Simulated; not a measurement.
Theory: DFT PBE, scalar-relativistic, plane waves, PAW. Several structures of ZnTe3O were relaxed, and the powder pattern of one of them was computed from 10° to 70° in 2θ (λ = 1.5406 Å; lines under 1 % are left out).

Cu Kα1 powder pattern (kinematic, no thermal factors).
| 2θ (°) | relative intensity |
| --- | --- |
| 13.87 | 63 |
| 18.57 | 55 |
| 23.25 | 18 |
| 27.95 | 17 |
| 29.92 | 100 |
| 33.77 | 23 |
| 37.65 | 61 |
| 38.81 | 62 |
| 40.30 | 17 |
| 42.29 | 13 |
| 42.48 | 14 |
| 44.72 | 6 |
| 46.73 | 7 |
| 47.53 | 15 |
| 50.70 | 11 |
| 51.46 | 13 |
| 54.30 | 20 |
| 56.33 | 6 |
| 57.76 | 2 |
| 57.89 | 3 |
| 58.04 | 21 |
| 59.84 | 1 |
| 61.22 | 1 |
| 61.49 | 6 |
| 62.16 | 7 |
| 63.24 | 24 |
| 64.58 | 10 |
| 65.49 | 3 |
| 68.73 | 23 |

Question: Which structure gives it?
A.

```cif
data_structure
_symmetry_space_group_name_H-M 'Cmmm'
_symmetry_Int_Tables_number 65
_cell_length_a 5.2929
_cell_length_b 10.4200
_cell_length_c 5.3963
_cell_angle_alpha 90.000
_cell_angle_beta 90.000
_cell_angle_gamma 90.000
_cell_volume 297.62
loop_
_atom_site_label
_atom_site_type_symbol
_atom_site_symmetry_multiplicity
_atom_site_Wyckoff_symbol
_atom_site_fract_x
_atom_site_fract_y
_atom_site_fract_z
_atom_site_occupancy
Zn1 Zn 2 b 0.50000 0.00000 0.00000 1
Te1 Te 2 c 0.50000 0.00000 0.50000 1
Te2 Te 4 e 0.25000 0.75000 0.00000 1
O1 O 2 d 0.00000 0.00000 0.50000 1
```

B.

```cif
data_structure
_symmetry_space_group_name_H-M 'P4mm'
_symmetry_Int_Tables_number 99
_cell_length_a 4.7747
_cell_length_b 4.7747
_cell_length_c 6.3794
_cell_angle_alpha 90.000
_cell_angle_beta 90.000
_cell_angle_gamma 90.000
_cell_volume 145.44
loop_
_atom_site_label
_atom_site_type_symbol
_atom_site_symmetry_multiplicity
_atom_site_Wyckoff_symbol
_atom_site_fract_x
_atom_site_fract_y
_atom_site_fract_z
_atom_site_occupancy
Zn1 Zn 1 b 0.50000 0.50000 0.44573 1
Te1 Te 1 b 0.50000 0.50000 0.04521 1
Te2 Te 2 c 0.50000 0.00000 0.67754 1
O1 O 1 a 0.00000 0.00000 0.68198 1
```

C.

```cif
data_structure
_symmetry_space_group_name_H-M 'P6/mmm'
_symmetry_Int_Tables_number 191
_cell_length_a 6.4625
_cell_length_b 6.4625
_cell_length_c 3.4831
_cell_angle_alpha 90.000
_cell_angle_beta 90.000
_cell_angle_gamma 120.000
_cell_volume 125.98
loop_
_atom_site_label
_atom_site_type_symbol
_atom_site_symmetry_multiplicity
_atom_site_Wyckoff_symbol
_atom_site_fract_x
_atom_site_fract_y
_atom_site_fract_z
_atom_site_occupancy
Zn1 Zn 1 a 0.00000 0.00000 0.00000 1
Te1 Te 3 g 0.50000 0.50000 0.50000 1
O1 O 1 b 0.00000 0.00000 0.50000 1
```

D.

```cif
data_structure
_symmetry_space_group_name_H-M 'Pm-3m'
_symmetry_Int_Tables_number 221
_cell_length_a 4.8672
_cell_length_b 4.8672
_cell_length_c 4.8672
_cell_angle_alpha 90.000
_cell_angle_beta 90.000
_cell_angle_gamma 90.000
_cell_volume 115.30
loop_
_atom_site_label
_atom_site_type_symbol
_atom_site_symmetry_multiplicity
_atom_site_Wyckoff_symbol
_atom_site_fract_x
_atom_site_fract_y
_atom_site_fract_z
_atom_site_occupancy
Zn1 Zn 1 a 0.00000 0.00000 0.00000 1
Te1 Te 3 c 0.00000 0.50000 0.50000 1
O1 O 1 b 0.50000 0.50000 0.50000 1
```

Answer: B. Its strongest line, at 2θ = 29.92°, has d = λ/(2 sin θ) = 2.984 Å and is the (1 1 1) reflection of the conventional P4mm cell with a = 4.775 Å, c = 6.379 Å. The others have their strongest lines at 23.7° (A); 32.0° (C); 31.8° (D).

The cells needn't be stable.
